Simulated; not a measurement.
Band gaps on a Γ-centred 6×6×6 mesh, computed with r²SCAN (all-electron LAPW, point nucleus), no spin polarisation, no spin–orbit coupling.

**Question.** Which crystal has a gap of 4.35 eV, direct?
A. ZnS (zinc blende, a = 5.450 Å)
B. GaAs (zinc blende, a = 5.750 Å)
C. InP (zinc blende, a = 5.960 Å)
D. KBr (rock salt, a = 6.700 Å)
E. CsCl (CsCl, a = 4.200 Å)
F. NaI (rock salt, a = 6.530 Å)

**Answer.** F. NaI 4.35 eV, direct; ZnS 2.56 eV, direct; GaAs 0.62 eV, direct; KBr 4.95 eV, direct; InP 0.87 eV, direct; CsCl 5.80 eV, direct.

Spin–orbit coupling is left out; with heavy elements it can shift the gap and split levels by tenths of an eV. Semilocal functionals give gaps that mostly lie well below measured ones.
